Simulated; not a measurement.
# YbS (rocksalt): exact exchange against the cheap answer (a further series), part 3 of 3

How far do hybrid functionals move YbS (rocksalt) from its cheap description, and at what price?

DFT at several levels, plane waves, PAW.

**4. PBE0 form (fraction 0.5)**

Contents of input.yaml:

```yaml
crystal:
  lattice:
    - [0.0, 2.838498843, 2.838498843]
    - [2.838498843, 0.0, 2.838498843]
    - [2.838498843, 2.838498843, 0.0]
  atoms:
    - { symbol: Yb, position: [0.5, 0.5, 0.5] }
    - { symbol: S, position: [0.0, 0.0, 0.0] }
basis:
  ecutwfc: 420
  ecutrho_ratio: 4
kpoints:
  mp_grid: { grid: [6, 6, 6] }
hamiltonian:
  xc: { exchange: pbe, correlation: pbe, exx: { coeff: 0.5 } }
scf:
  occupations: { method: gaussian, width: 0.05 }
  n_extra_bands: 9
output:
  forces: true
  stress: true
  eigenvalues: true
  populations: true
  hubbard: { sites: [{ species: Yb, l: f }] }
  dos: { projected: true, de: 0.02 }
```

Run with:

```bash
$ dft run input.yaml --threads 4 --pin off --max-ram 6144MiB --backend cpu --events-out ev --progress --plain --runs-dir out
```

Output:

```text
Warning: output.stress: scf.convergence.dr2_threshold = 1e-7 eV (the SCF's general default) is looser than the 2e-10 eV advised for a printed stress (1e-10 eV for each atom of the cell: 2). What an SCF threshold leaves in a stress goes as its square root, and in the free energy as the threshold itself, and one threshold admits the most on a small cell: of the crystals measured, under no hybrid functional and no lock of the moments, on runs that ended without the residual-converged pass, on stresses that held no estimate of that error, the worst erred by over 100 MPa in a component at 1e-7 eV an atom and by under 5 at 1e-10. Set scf.convergence.dr2_threshold to 2e-10 eV or tighter. The threshold is an SCF's pass mark: one that does not reach it within its budget of iterations ends unconverged, or closes short of it on a stop that the run arms, and scf.convergence.dr2_threshold's page says what that costs each kind of run
Warning: output.stress: scf.exx.energy_threshold = 1e-6 eV is looser than the 2e-8 eV advised for a stress under a hybrid functional (1e-8 eV for each atom of the cell: 2). Every SCF of the exchange loop can meet its threshold on dr2 while the loop round them stops early: no threshold on dr2 bounds what that leaves in the stress. Set scf.exx.energy_threshold to 2e-8 eV or tighter. The threshold is the loop's pass mark: a loop that does not reach it within its budget of cycles ends unconverged, and scf.exx.energy_threshold's page has the law
Warning: RAYON_NUM_THREADS=4 ignored (pool sized by the plan → 4); use --threads N
Yb: projections on atomic orbitals take those of the free atom [Kr 4d10] 4f14 5s2 5p6 5d0 6s2, of charge +0.00 (hamiltonian.pseudopotentials.projection_atoms); the dataset's partial waves leave at most 1.5e-4 of an orbital's norm unspanned inside its sphere
scf.n_extra_bands = 9 over 15 filled bands (N_el = 30.0): the run solves 24 bands
Engine: dft, aarch64-unknown-linux-gnu
Pseudopotentials: kind: paw
Pseudopotential: Yb, paw, valence charge 24, recommended cutoff 420 eV (normal), Yb.paw
Pseudopotential: S, paw, valence charge 6, recommended cutoff 420 eV (normal), S.paw
Functional definition: unnamed
  parameter a_1 = 0.5
  exchange = (1 - a_1)*pbe_x + a_1*exact_x
  correlation = pbe_c
Crystal: 2 atoms, lattice volume = 45.740 Å³
Basis set: ecut = 420 eV, 893 PW (Γ), exchange–correlation on 54×54×54 points (8 copies of the dense FFT grid, shifted against one another)
Bands: 24, of which v1, the nominal top of the filled ones, is band 15 counted from 1 (14 counted from 0)
Symmetry: 48 space group operations
Space group: Fm-3m (ITA 225), of the structure as read, at distance tolerance 3.6e-5 Å
k-points: 16 of 216
Non-local potential: Yb, projectors of the file, l = 0: 3, l = 1: 2, l = 2: 2, l = 3: 3
Non-local potential: S, projectors of the file, l = 0: 2, l = 1: 2, l = 2: 2
PAW form: soft (Blöchl's): semilocal exchange-correlation on the pseudo side does not see the compensation charge
PAW frozen core: Yb, regenerated for the run's functional, and the local potential with it (the file was generated under x = pbe(κ = 0.804, μ = 0.2195149727645171), c = pbe(β = 0.06672455060314922))
PAW frozen core: S, regenerated for the run's functional, and the local potential with it (the file was generated under x = pbe(κ = 0.804, μ = 0.2195149727645171), c = pbe(β = 0.06672455060314922))
PAW one-centre angular grid: Yb, 590 points (default); XC on 64 Gauss nodes
PAW one-centre angular grid: S, 110 points (default); XC on 64 Gauss nodes
Initial density: superposition of atomic densities (neutral atoms: chi_scale 0, normalization atom), corrected by the library's trained network
Initial wavefunctions: pseudopotential atomic-orbital guess
Functional: x = pbe(κ = 0.804, μ = 0.2195149727645171), c = pbe(β = 0.06672455060314922), warm-up for x = 0.5 pbe(κ = 0.804, μ = 0.2195149727645171) + 0.5 exact, c = pbe(β = 0.06672455060314922)
SCF iter   1: F=—  HF=-14701.332058 eV  |F-HF|=—  |Δ(HF+E_count)|=         —  Δρ=1.69e-2  dr2=1.12e-1  ethr=1.77e-3  ⟨swp⟩=8.8  Hψ=1753  notcnv=0
preconditioner: auto → none  [insulator: Δε(μ)=0.105 eV  Ē_g=13.148 eV  σ=0.050 eV  W_gap=0.83  n_scr=14 (ndim 8)  ℏωp=29.1 eV  f_vac=0.000  D(μ)=0.43/eV (n_scr^D=0)]
iter 2 solved again at ethr=7.47e-6 eV; its pass at ethr=3.73e-4 eV (dr2=2.24e-3 eV) is discarded
SCF iter   2: F=—  HF=-14701.307904 eV  |F-HF|=—  |Δ(HF+E_count)|=   2.42e-2  Δρ=1.31e-3  dr2=1.49e-3  ethr=7.47e-6  ⟨swp⟩=4.8  Hψ=1736  notcnv=0  defer=4
eigensolver tolerance schedule: the retry pair's looser diagonalisation over-reported the residual by 0.50 of it (diagonalisation noise at 0.52 of the residual, at the tolerance the schedule requests for it); recorded, not acted on — ethr = c·dr2/N_el stays at c = 1.0e-1
SCF iter   3: F=—  HF=-14701.306794 eV  |F-HF|=—  |Δ(HF+E_count)|=   1.11e-3  Δρ=9.88e-4  dr2=4.87e-4  ethr=4.96e-6  ⟨swp⟩=3.1  Hψ=771  notcnv=0  defer=1
SCF iter   4: F=—  HF=-14701.306583 eV  |F-HF|=—  |Δ(HF+E_count)|=   2.11e-4  Δρ=3.38e-4  dr2=4.14e-5  ethr=1.62e-6  ⟨swp⟩=2.2  Hψ=632  notcnv=0  defer=1
SCF iter   5: F=—  HF=-14701.306577 eV  |F-HF|=—  |Δ(HF+E_count)|=   5.53e-6  Δρ=8.94e-5  dr2=2.85e-6  ethr=1.38e-7  ⟨swp⟩=3.7  Hψ=753  notcnv=0  defer=1
SCF iter   6: F=—  HF=-14701.306577 eV  |F-HF|=—  |Δ(HF+E_count)|=   3.17e-9  Δρ=6.10e-5  dr2=1.30e-6  ethr=9.49e-9  ⟨swp⟩=4.2  Hψ=816  notcnv=0  defer=1
SCF iter   7: F=—  HF=-14701.306577 eV  |F-HF|=—  |Δ(HF+E_count)|=   1.34e-7  Δρ=1.74e-5  dr2=9.55e-8  ethr=4.35e-9  ⟨swp⟩=2.1  Hψ=630  notcnv=0  defer=1
SCF iter   8: F=—  HF=-14701.306577 eV  |F-HF|=—  |Δ(HF+E_count)|=  8.09e-10  Δρ=4.94e-6  dr2=7.60e-9  ethr=3.18e-10  ⟨swp⟩=4.0  Hψ=772  notcnv=0
SCF iter   9: F=—  HF=-14701.306577 eV  |F-HF|=—  |Δ(HF+E_count)|=  4.40e-10  Δρ=7.39e-7  dr2=2.12e-10  ethr=2.53e-11  ⟨swp⟩=4.1  Hψ=791  notcnv=0
[... 1 line left out ...]
SCF 1 converged in 10 iterations: F = -14701.306577 eV  dr2 = 1.07e-10
Initial density: handed on by an earlier stage of this run
Initial wavefunctions: those handed on with the density
Functional: x = 0.5 pbe(κ = 0.804, μ = 0.2195149727645171) + 0.5 exact, c = pbe(β = 0.06672455060314922)
Frozen-core exchange: fock
[... 2 lines left out ...]
eigensolver tolerance schedule calibrated: the retry pair's looser diagonalisation under-reported the residual by θ = 0.33 (0.20/decade); ethr = c·dr2/N_el runs at the constant in force after the calibration composes with the one it found (an armed cap, an earlier calibration), c = 2.5e-2
preconditioner: auto → none  [insulator: Δε(μ)=3.550 eV  Ē_g=20.621 eV  σ=0.050 eV  W_gap=1.00  n_scr=14 (ndim 8)  ℏωp=29.1 eV  f_vac=0.000  D(μ)=0.00/eV (n_scr^D=0)]
[... 8 lines left out ...]
SCF 2 converged in 9 iterations: F = -14696.862704 eV  dr2 = 6.41e-10
hybrid outer 1: dexx = +2.146e-1 eV, tail = 1.50e0 eV
Frozen-core exchange: fock
[... 1 line left out ...]
preconditioner: auto → none  [insulator: Δε(μ)=4.514 eV  Ē_g=19.226 eV  σ=0.050 eV  W_gap=1.00  n_scr=14 (ndim 8)  ℏωp=29.1 eV  f_vac=0.004  D(μ)=0.00/eV (n_scr^D=0)]
[... 2 lines left out ...]
SCF 3 stopped early in 3 iterations: F = -14697.133300 eV  dr2 = 1.19e-3
hybrid outer 2: dexx = +1.833e-2 eV, tail = 6.76e-3 eV, Δε = 7.77e-1 eV (about 1.55e-1 eV left of the loop's levels)
Frozen-core exchange: fock
[... 1 line left out ...]
preconditioner: auto → none  [insulator: Δε(μ)=4.455 eV  Ē_g=19.073 eV  σ=0.050 eV  W_gap=1.00  n_scr=14 (ndim 8)  ℏωp=29.1 eV  f_vac=0.013  D(μ)=0.00/eV (n_scr^D=0)]
[... 2 lines left out ...]
SCF iter   4: F=—  HF=-14697.135048 eV  |F-HF|=—  |Δ(HF+E_count)|=   4.30e-4  Δρ=1.12e-4  dr2=5.08e-6  ethr=4.76e-9  ⟨swp⟩=4.9  Hψ=1280  notcnv=0
SCF iter   5: F=—  HF=-14697.135045 eV  |F-HF|=—  |Δ(HF+E_count)|=   2.31e-6  Δρ=6.60e-5  dr2=2.39e-6  ethr=4.76e-9  ⟨swp⟩=4.0  Hψ=930  notcnv=0
SCF iter   6: F=—  HF=-14697.135045 eV  |F-HF|=—  |Δ(HF+E_count)|=   6.30e-7  Δρ=1.93e-5  dr2=1.02e-6  ethr=4.76e-9  ⟨swp⟩=3.1  Hψ=749  notcnv=0
SCF iter   7: F=-14697.135050 eV  HF=-14697.135050 eV  |F-HF|=2.77e-7  |Δ(HF+E_count)|=   5.19e-6  Δρ=2.04e-5  dr2=1.96e-7  ethr=4.25e-10  ⟨swp⟩=4.1  Hψ=1170  notcnv=0
SCF 4 stopped early in 7 iterations: F = -14697.135050 eV  dr2 = 1.96e-7
hybrid outer 3: dexx = +1.188e-4 eV, tail = 2.54e-6 eV, Δε = 6.57e-2 eV (about 3.77e-3 eV left of the loop's levels)
Frozen-core exchange: fock
SCF iter   1: F=—  HF=-14697.135058 eV  |F-HF|=—  |Δ(HF+E_count)|=         —  Δρ=1.60e-5  dr2=6.40e-8  ethr=4.24e-8  ⟨swp⟩=4.6  Hψ=904  notcnv=0
preconditioner: auto → none  [insulator: Δε(μ)=4.448 eV  Ē_g=19.065 eV  σ=0.050 eV  W_gap=1.00  n_scr=14 (ndim 8)  ℏωp=29.1 eV  f_vac=0.013  D(μ)=0.00/eV (n_scr^D=0)]
SCF iter   2: F=—  HF=-14697.135058 eV  |F-HF|=—  |Δ(HF+E_count)|=   1.33e-8  Δρ=1.21e-5  dr2=6.20e-8  ethr=1.37e-10  ⟨swp⟩=4.3  Hψ=999  notcnv=0
SCF iter   3: F=—  HF=-14697.135058 eV  |F-HF|=—  |Δ(HF+E_count)|=   1.37e-8  Δρ=4.42e-6  dr2=3.19e-8  ethr=1.31e-10  ⟨swp⟩=2.0  Hψ=624  notcnv=0
SCF iter   4: F=—  HF=-14697.135058 eV  |F-HF|=—  |Δ(HF+E_count)|=  8.42e-10  Δρ=1.14e-6  dr2=2.87e-8  ethr=2.09e-11  ⟨swp⟩=4.0  Hψ=896  notcnv=0
SCF iter   5: F=—  HF=-14697.135058 eV  |F-HF|=—  |Δ(HF+E_count)|=   1.09e-7  Δρ=5.83e-6  dr2=1.61e-8  ethr=1.27e-12  ⟨swp⟩=5.1  Hψ=1275  notcnv=0
SCF iter   6: F=-14697.135058 eV  HF=-14697.135058 eV  |F-HF|=1.07e-9  |Δ(HF+E_count)|=   7.57e-9  Δρ=1.81e-6  dr2=3.19e-9  ethr=1.27e-12  ⟨swp⟩=4.9  Hψ=1090  notcnv=0
SCF 5 converged in 6 iterations: F = -14697.135058 eV  dr2 = 3.19e-9
  Residual-converged pass: ⟨swp⟩=1.8  Hψ=416  notcnv=0  max |occ|·‖R‖ = 2.4e-6 eV (tolerance 2.4e-6 eV)  dr2=3.19e-9  dr2_onsite=4.06e-10  max |Δocc| = 0.0e0
hybrid outer 4: dexx = +1.614e-7 eV, tail = 3.88e-8 eV, Δε = 1.66e-3 eV (about 3.01e-4 eV left of the loop's levels)
hybrid SCF converged: 4 outer / 25 inner (+10 warm-up), last move |dexx| = 1.61e-7 eV, tail = 3.88e-8 eV
Stability not checked: this state was not tested for a lower state beside it, because the functional holds exact exchange (a hybrid, or Hartree-Fock), whose exchange loop this test does not read (fock_operator; see scf.lower_state_search)
Free energy (F): -14697.135058 eV
Frozen-core exchange: fock
Harris-Foulkes:  -14697.135058 eV  (|F-HF|=1.07e-9)
Internal energy: -14697.135058 eV  (E = F + TS)
E sigma→0 (E₀):  -14697.135058 eV
Fermi energy:    10.618983 eV
--- Per-component energies (eV) ---
  E_band       = -54.891579
  E_kinetic    = 452.023697
  E_local      = -6386.088076  (includes V_loc(G=0)·N_el)
  E_nonlocal   = 579.273602
  E_hartree    = 2814.732107
  E_xc         = -140.019993
  E_vxc        = -156.697658  (∫ρ·V_xc dr)
  E_exx        = -245.414196  (= α·E_x^exact, valence–valence)
  E_paw        = -7818.190263  (= ΣΔE_a)
  E_vpaw       = 317.963369  (= ΣTr[D̂ρ^β])
  E_aug_tail   = 0.000005  (compensation charges beyond the density's cutoff)
  E_ewald      = -3956.643032
  E_core_change = 3.191091  (= ΣΔE_core)
  E_smearing   = -0.000000  (= −TS)
  E_closure    = -0.000000  (closes the sum)
  Σ components = -14697.135058   (vs F -14697.135058, Δ=0.00e0)
--- Forces (eV/Å), atoms counted from 1 ---
  atom   1  Yb    -0.00000000     0.00000000     0.00000000
  atom   2  S     -0.00000000     0.00000000    -0.00000000
  max |Σ_I F_I| component: 4.08e-29 eV/Å
--- Stress (GPa, compression-positive) ---
        2.453773       0.000000      -0.000000
        0.000000       2.453773       0.000000
       -0.000000       0.000000       2.453773
  P = ⅓ Tr σ = 2.4538 GPa (24.538 kbar)
--- Band table (eV; the first three rows and the last of 16) ---
  k-point 0: bands = ["-44.9706", "-15.0275", "-15.0275", "-15.0275", "-6.6553", "6.4668", "6.4668", "6.4668", "7.4058", "7.5100", "7.5100", "7.5100", "8.3948", "8.3948", "8.3948", "14.7390", "15.5765", "15.5765", "15.5765", "16.7304", "16.7304", "21.7053", "29.1160", "29.1160"]
  k-point 1: bands = ["-44.9683", "-15.1275", "-15.0322", "-15.0322", "-6.3479", "5.6664", "6.3180", "6.3180", "7.4170", "7.4875", "7.4875", "7.5097", "7.8479", "8.0193", "8.0193", "15.3231", "16.1964", "16.1964", "16.4781", "17.7766", "17.7766", "23.1826", "26.0361", "27.1663"]
  k-point 2: bands = ["-44.9636", "-15.3155", "-15.0414", "-15.0414", "-5.6884", "4.0083", "5.9249", "5.9249", "7.4324", "7.4458", "7.4458", "7.5094", "7.5502", "7.5971", "7.5971", "15.7490", "17.7881", "17.7881", "18.6777", "20.1127", "20.1127", "23.0796", "24.1175", "24.1175"]
  k-point 15: bands = ["-44.9581", "-15.2494", "-15.1697", "-15.1500", "-5.6695", "4.9819", "5.3483", "5.6316", "7.4421", "7.4635", "7.4678", "7.4859", "7.4935", "7.5800", "7.6430", "14.6607", "17.5391", "18.2185", "19.8616", "20.8795", "21.0872", "23.2975", "25.0847", "25.1424"]
--- Löwdin populations: 2 sites ---
  site symbol       q [e]
     0     Yb     23.6776
     1      S      6.2875
  spilling = 0.001161 (of n_electrons = 30.000000)
--- Occupation matrices: 1 shell (Löwdin-built; ε = 2.00e-2, provisional) ---
  Yb0 f_4F: site group Oh (m-3m)
  Yb0 f_4F -      Tr n = 6.9936  λ = 0.999 0.999 0.999 0.999 0.999 0.999 0.999  [7× z3 0.14 (T1u 0.43) T1u(0.43)]
  Tr n, λ and their labels are of the run-group-symmetrised matrices; stabiliser: 96 of 96 elements of G0×{1,Θ} (closed), max defect 5.4e-15 at τ = 4.2e-3
```

Wall time 30 s (4 threads of Arm Neoverse N1, shared host); peak memory 1.4 GiB.

Result: volume 22.870 Å³/atom, pressure 2.45 GPa, gap on the mesh 4.45 eV.

Counts of states by energy window, in eV from the valence-band top:

```tsv
from	to	total	Yb 4f	S 3p	Yb 5d
-7	-6	0.00	0.00	0.00	0.00
-6	-5	0.00	0.00	0.00	0.00
-5	-4	0.98	0.01	0.64	0.21
-4	-3	1.11	0.03	0.82	0.14
-3	-2	3.87	0.44	2.84	0.51
-2	-1	0.04	0.02	0.02	0.00
-1	0	14.00	13.48	0.41	0.09
0	1	0.00	0.00	0.00	0.00
1	2	0.00	0.00	0.00	0.00
2	3	0.00	0.00	0.00	0.00
3	4	0.00	0.00	0.00	0.00
4	5	0.01	0.00	0.00	0.01
5	6	0.25	0.00	0.01	0.22
6	7	0.68	0.00	0.04	0.52
7	8	1.21	0.00	0.08	0.81
```

The projection uses the shells of the potentials' files: it has no valence p orbitals on Yb, so such weight is missing from the shares.

**5. The sweep**

The summary covers parts 1 to 3.

| level | exact exchange | gap on the mesh (eV) | change of gap (eV) | pressure (GPa) | wall time | CPU time |
| --- | --- | --- | --- | --- | --- | --- |
| PBE (earlier series) | 0.00 | metal | 0 | -2.7 | 0.95 s | 2.6 s |
| HSE06 | 0.25 | 0.96 | +0.96 | 1.0 | 26 s | 90 s |
| HSE06 form (screening 0.3 Å⁻¹) | 0.25 | 0.74 | +0.74 | 1.0 | 26 s | 89 s |
| PBE0 form (fraction 0.5) | 0.50 | 4.45 | +4.45 | 2.5 | 30 s | 1.7 min |

Changes count from PBE. Times are on 4 threads of Arm Neoverse N1, shared host; the hybrid runs also made densities of states.

Exact exchange opens a gap in 3 of 3 runs, where PBE gives a metal. The pressure spans -2.7 to 2.5 GPa, negative where a level wants a smaller cell on this coarse mesh, whose own error is in all of them. «metal» means no gap on the mesh; bands that overlap can still move apart without opening one. The median run with exact exchange took 34 times the CPU time of the cheap one. Gaps are over this coarse mesh alone, and total energies of different levels can't be compared. The program warned that the SCF threshold is loose for the stress of this hybrid run. Spin–orbit coupling is left out, though the cell holds Yb; it splits the 4f levels.
